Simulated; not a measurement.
**Y started on a Ga site and a Zn vacancy, 5.42 Å apart on the ideal sites in spinel ZnGa2O4, 55 atoms, charge 0**

Method: DFT, PBEsol, PAW, plane waves.

Command:

```sh
dft run in.yaml --threads 8 --pin off --max-ram 118750MiB --runs-dir r --events-out ev --progress --plain --backend cuda --devices 0, --max-vram 170GiB
```

The input less its lattice and atoms (starting moments on atoms near the defect: 2 μB in all):

```yaml
crystal:
  symmetry: { detect: false }
kpoints:
  mp_grid: { grid: [1, 1, 1], shift: [0.25, 0.25, 0.25] }
hamiltonian:
  xc: pbesol
magnetization:
  spin_polarized: true
scf:
  occupations: { method: fermi_dirac, width: 0.01 }
relax:
  f_tol: 0.03
  max_steps: 80
  escape_saddle: false
  adjacent_minimum: "off"
output:
  forces: true
  eigenvalues: true
  populations: true
```

Start:

```xyz
55
Lattice="8.3400 0.0000 0.0000 0.0000 8.3400 0.0000 0.0000 0.0000 8.3400" Properties=species:S:1:pos:R:3 pbc="T T T"
Zn    7.2911    3.1520    3.1275
Zn    3.1576    7.2812    3.1604
Zn    3.0807    3.1133    7.2887
Zn    7.2907    7.3217    7.3087
Zn    5.2056    5.2225    1.0398
Zn    5.2387    1.0332    5.2093
Zn    1.0520    5.2009    5.2162
Ga    4.1411    8.3304    8.2987
Ga    6.2564    2.1073    8.3332
Ga    6.2568    8.3171    2.1145
Ga    0.0096    4.2108    8.3273
Ga    2.0905    6.2488    8.3302
Ga    8.3245    8.3382    4.1751
Ga    2.0756    2.0559    4.1662
Ga    2.0933    4.1459    2.0417
Ga    4.1719    2.0635    2.0780
Ga    6.2582    6.2250    4.1924
Ga    2.0867    8.2990    6.2609
Ga    6.2870    4.1732    6.2292
Ga    8.3149    6.2775    2.1038
Ga    0.0056    2.0601    6.2427
Ga    4.1904    6.2450    6.2337
O     4.2667    0.0716    2.0274
O     6.1542    1.9907    1.9919
O     4.2546    1.9950    0.0494
O     6.1874    0.1243    0.0523
O     0.0691    4.2512    1.9986
O     1.9996    6.1311    1.9745
O     0.0910    6.1776    0.0971
O     1.9928    4.2605    0.0802
O     0.1280    0.0759    6.1352
O     1.9682    1.9888    6.1368
O     0.0927    2.0227    4.2788
O     1.9872    0.0630    4.2679
O     2.2113    2.1964    2.1919
O     4.1079    4.0960    2.1817
O     4.0916    2.1834    4.0503
O     2.1629    4.0684    4.0695
O     4.2693    4.2467    6.1659
O     6.1527    6.1978    6.1530
O     4.2585    6.1647    4.2700
O     6.1170    4.2830    4.2657
O     6.3424    6.3807    2.1846
O     8.1981    8.2546    2.2273
O     8.2522    6.3255    4.0735
O     6.3555    8.2743    4.0709
O     6.3472    2.1697    6.3433
O     8.2380    4.0836    6.3703
O     8.2447    2.1820    8.2342
O     6.3561    4.0710    8.2474
O     2.2023    6.3565    6.3911
O     4.0900    8.2408    6.3263
O     4.0599    6.3493    8.2222
O     2.1853    8.2605    8.2741
Y     4.1848    4.1607    4.1570
```

Steps:

| step | energy less the first (eV) | largest force component (eV/Å) |
| --- | --- | --- |
| start | 0.000 | 6.531 |
| 1 | -3.147 | 0.983 |
| 2 | -3.422 | 0.248 |
| 3 | -3.480 | 0.086 |
| 4 | -3.482 | 0.038 |
| 5 | -3.482 | 0.022 |

A structure on the way, about -3.42 eV from the start:

```xyz
55
Lattice="8.3400 0.0000 0.0000 0.0000 8.3400 0.0000 0.0000 0.0000 8.3400" Properties=species:S:1:pos:R:3 pbc="T T T"
Zn    7.3400    3.0943    3.0946
Zn    3.0998    7.3377    3.0988
Zn    3.0967    3.0940    7.3273
Zn    7.3460    7.3371    7.3388
Zn    5.2210    5.2216    1.0137
Zn    5.2241    1.0136    5.2180
Zn    1.0169    5.2236    5.2269
Ga    4.1809    0.0092    0.0007
Ga    6.2483    2.0797    0.0076
Ga    6.2380    0.0011    2.0813
Ga    0.0082    4.1728    0.0157
Ga    2.0894    6.2586    0.0125
Ga    0.0035    0.0057    4.1631
Ga    2.0197    2.0317    4.0953
Ga    2.0367    4.1213    2.0337
Ga    4.1051    2.0317    2.0263
Ga    6.3009    6.2922    4.2088
Ga    2.0928    0.0054    6.2374
Ga    6.2922    4.2102    6.3052
Ga    0.0042    6.2394    2.0908
Ga    0.0034    2.0886    6.2339
Ga    4.2143    6.2914    6.3020
O     4.2748    0.0586    1.9591
O     6.1257    1.9978    1.9963
O     4.2810    1.9636    0.0506
O     6.1673    0.0922    0.0882
O     0.0646    4.2778    1.9654
O     1.9940    6.1326    1.9992
O     0.0961    6.1613    0.0950
O     1.9649    4.2884    0.0540
O     0.0944    0.0920    6.1579
O     1.9916    1.9964    6.1143
O     0.0529    1.9595    4.2774
O     1.9567    0.0575    4.2775
O     2.2072    2.2168    2.2009
O     4.0483    4.0559    1.9860
O     4.0423    1.9789    4.0466
O     1.9854    4.0472    4.0583
O     4.3258    4.3232    6.3599
O     6.2127    6.1983    6.1985
O     4.3290    6.3505    4.3279
O     6.3584    4.3188    4.3285
O     6.3211    6.3143    2.2087
O     8.1624    8.1621    2.2301
O     8.2607    6.3598    4.0970
O     6.3650    8.2566    4.0907
O     6.3227    2.2160    6.3196
O     8.2548    4.1099    6.3709
O     8.1738    2.2422    8.1586
O     6.3700    4.0981    8.2659
O     2.2121    6.3215    6.3199
O     4.1070    8.2525    6.3611
O     4.1012    6.3667    8.2607
O     2.2468    8.1770    8.1573
Y     4.1657    4.1557    4.1638
```

End:

```
Zn Ga O Y
1.0
     8.34002    0.00000    0.00000
     0.00000    8.34002    0.00000
     0.00000    0.00000    8.34002
Zn Ga O Y
7 15 32 1
Cartesian
  7.3320 3.0990 3.0975
  3.1000 7.3308 3.0976
  3.1000 3.0990 7.3293
  7.3376 7.3365 7.3349
  5.2293 5.2283 1.0115
  5.2295 1.0129 5.2268
  1.0139 5.2283 5.2267
  4.1742 0.0072 0.0055
  6.2484 2.0824 0.0082
  6.2483 0.0097 2.0809
  0.0083 4.1732 0.0057
  2.0834 6.2473 0.0084
  0.0080 0.0070 4.1716
  2.0339 2.0329 4.0919
  2.0341 4.0935 2.0314
  4.0944 2.0330 2.0314
  6.3000 6.2989 4.2027
  2.0833 0.0098 6.2458
  6.3002 4.2045 6.2977
  0.0107 6.2474 2.0809
  0.0109 2.0825 6.2458
  4.2053 6.2990 6.2976
  4.2751 0.0616 1.9628
  6.1272 1.9965 1.9950
  4.2751 1.9645 0.0601
  6.1644 0.0978 0.0962
  0.0627 4.2740 1.9631
  1.9974 6.1261 1.9950
  0.0987 6.1633 0.0963
  1.9656 4.2741 0.0601
  0.0987 0.0978 6.1618
  1.9976 1.9966 6.1244
  0.0627 1.9644 4.2724
  1.9654 0.0617 4.2724
  2.1881 2.1873 2.1853
  4.0461 4.0449 1.9802
  4.0457 1.9811 4.0432
  1.9827 4.0448 4.0435
  4.3193 4.3182 6.3571
  6.1956 6.1946 6.1931
  4.3191 6.3582 4.3166
  6.3596 4.3181 4.3167
  6.3349 6.3339 2.1986
  8.1864 8.1855 2.2230
  8.2689 6.3703 4.0844
  6.3714 8.2678 4.0844
  6.3351 2.2002 6.3324
  8.2691 4.0859 6.3690
  8.1867 2.2247 8.1840
  6.3716 4.0859 8.2665
  2.2011 6.3340 6.3324
  4.0869 8.2680 6.3688
  4.0869 6.3704 8.2665
  2.2256 8.1856 8.1840
  4.1610 4.1595 4.1586
```

The calculation finished and met its thresholds.

Time: 8.9 s of wall time on one NVIDIA GB200 with 8 processor threads, on a host shared with other runs; peak host memory 2 GiB.

(1) How much energy did the relaxation gain, and which atom moved most?

The moment started at 2 μB and ended at 2.0 μB; no other spin state is shown. The one k point has no symmetry partners, which can distort the end along one axis.

Answers

(1) 3.48 eV in 5 steps, from a start with small random displacements; atom 42 (O) moved 0.25 Å, the median atom 0.05 Å (drift of the whole cell removed).
